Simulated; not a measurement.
input.yaml

```yaml
crystal:
  lattice:
    - [5.0506566251, 0.0, 0.0]
    - [-2.5253283125, 4.3739969431, 0.0]
    - [0.0, 0.0, 8.3155134186]
  atoms:
    - { symbol: Rb, position: [0.3333333333, 0.6666666667, 0.25] }
    - { symbol: Rb, position: [0.6666666667, 0.3333333333, 0.75] }
hamiltonian:
  xc: blyp
  pseudopotentials:
    kind: paw
    paw:
      Rb: "pseudopotentials/Rb.paw"
basis:
  ecutwfc: 420
  fft_grid_basis: typed
kpoints:
  mp_grid: { grid: [8, 8, 5], shift: [0, 0, 0] }
magnetization:
  spin_polarized: false
scf:
  occupations: { method: fermi_dirac, width: 0.1 }
  lower_state_search: "off"
output:
  stress: true
```

and its output:

```
Engine: dft, aarch64-unknown-linux-gnu
Pseudopotentials: kind: paw
Pseudopotential: Rb, paw, valence charge 9, recommended cutoff 420 eV (normal) 
Functional definition: BLYP
  parameter beta = 0.0042
  parameter a = 0.04918
  parameter b = 0.132
  parameter c = 0.2533
  parameter d = 0.349
  exchange = b88_x(beta = beta)
  correlation = lyp_c(a = a, b = b, c = c, d = d)
Crystal: 2 atoms, lattice volume = 183.703 Å³
Basis set: ecut = 420 eV, 3621 PW (Γ), exchange–correlation on 72×72×120 points (8 copies of the dense FFT grid, shifted against one another)
Bands: 13, of which v1, the nominal top of the filled ones, is band 9 counted from 1 (8 counted from 0)
Symmetry: 24 space group operations
Space group: P63/mmc (ITA 194), of the structure as read, at distance tolerance 5.7e-5 Å
k-points: 30 of 320
Non-local potential: Rb, projectors of the file, l = 0: 3, l = 1: 2, l = 2: 2
PAW form: soft (Blöchl's): semilocal exchange-correlation on the pseudo side does not see the compensation charge
PAW frozen core: Rb, regenerated for the run's functional, and the local potential with it (the file was generated under x = pbe(κ = 0.804, μ = 0.2195149727645171), c = pbe(β = 0.06672455060314922))
PAW one-centre angular grid: Rb, 110 points (default); XC on 64 Gauss nodes
Initial density: superposition of atomic densities (neutral atoms: chi_scale 0, normalization atom), corrected by the library's trained network
Initial wavefunctions: pseudopotential atomic-orbital guess
Functional: x = b88, c = lyp
SCF iter   1: F=—  HF=-6559.314120 eV  |F-HF|=—  |Δ(HF+E_count)|=         —  Δρ=2.05e-3  dr2=3.91e-3  ethr=1.77e-3  ⟨swp⟩=7.4  Hψ=2625  notcnv=0
SCF iter   2: F=—  HF=-6559.316545 eV  |F-HF|=—  |Δ(HF+E_count)|=   2.42e-3  Δρ=1.11e-3  dr2=1.70e-3  ethr=2.17e-5  ⟨swp⟩=1.9  Hψ=801  notcnv=0
SCF iter   3: F=—  HF=-6559.319271 eV  |F-HF|=—  |Δ(HF+E_count)|=   2.73e-3  Δρ=2.26e-4  dr2=2.61e-4  ethr=9.44e-6  ⟨swp⟩=2.3  Hψ=511  notcnv=0
SCF iter   4: F=—  HF=-6559.319971 eV  |F-HF|=—  |Δ(HF+E_count)|=   7.00e-4  Δρ=1.08e-4  dr2=4.59e-5  ethr=1.45e-6  ⟨swp⟩=3.0  Hψ=654  notcnv=0
SCF iter   5: F=—  HF=-6559.320017 eV  |F-HF|=—  |Δ(HF+E_count)|=   4.58e-5  Δρ=3.86e-5  dr2=7.31e-6  ethr=2.55e-7  ⟨swp⟩=3.0  Hψ=662  notcnv=0
SCF iter   6: F=—  HF=-6559.320043 eV  |F-HF|=—  |Δ(HF+E_count)|=   2.65e-5  Δρ=1.79e-5  dr2=1.83e-6  ethr=4.06e-8  ⟨swp⟩=2.9  Hψ=641  notcnv=0
SCF iter   7: F=—  HF=-6559.320051 eV  |F-HF|=—  |Δ(HF+E_count)|=   7.17e-6  Δρ=6.47e-6  dr2=1.34e-7  ethr=1.01e-8  ⟨swp⟩=2.7  Hψ=659  notcnv=0
SCF iter   8: F=-6559.320051 eV  HF=-6559.320051 eV  |F-HF|=1.31e-7  |Δ(HF+E_count)|=   5.56e-7  Δρ=2.51e-6  dr2=2.19e-8  ethr=5.56e-10  ⟨swp⟩=5.1  Hψ=1399  notcnv=0
SCF 1 converged in 8 iterations: F = -6559.320051 eV  dr2 = 2.19e-8
SCF converged after 8 iterations
Free energy (F): -6559.320051 eV
Harris-Foulkes:  -6559.320051 eV  (|F-HF|=1.31e-7)
Internal energy: -6559.255832 eV  (E = F + TS)
E sigma→0 (E₀):  -6559.287942 eV
Entropy (-TS):   -0.064219 eV (-32.109 meV/atom)
Fermi energy:    2.310437 eV
--- Per-component energies (eV) ---
  E_band       = -233.802697
  E_kinetic    = 381.115708
  E_local      = -1423.645863  (includes V_loc(G=0)·N_el)
  E_nonlocal   = 349.546564
  E_hartree    = 399.597379
  E_xc         = -254.730805
  E_vxc        = -265.072104  (∫ρ·V_xc dr)
  E_paw        = -5264.681862  (= ΣΔE_a)
  E_vpaw       = -74.941054  (= ΣTr[D̂ρ^β])
  E_aug_tail   = -0.000002  (compensation charges beyond the density's cutoff)
  E_ewald      = -746.611921
  E_core_change = 0.154970  (= ΣΔE_core)
  E_smearing   = -0.064219  (= −TS)
  E_closure    = -0.000000  (closes the sum)
  Σ components = -6559.320051   (vs F -6559.320051, Δ=0.00e0)
--- Stress (GPa, compression-positive) ---
        0.133677       0.000000       0.000000
        0.000000       0.133677       0.000000
        0.000000       0.000000       0.067857
  P = ⅓ Tr σ = 0.1117 GPa (1.117 kbar)
```

Time and hardware: the BLYP equation of state behind this (2 atoms in its input) took 1.5 s on 2 threads of Arm Neoverse V2. The host was shared, and the program was a development build.
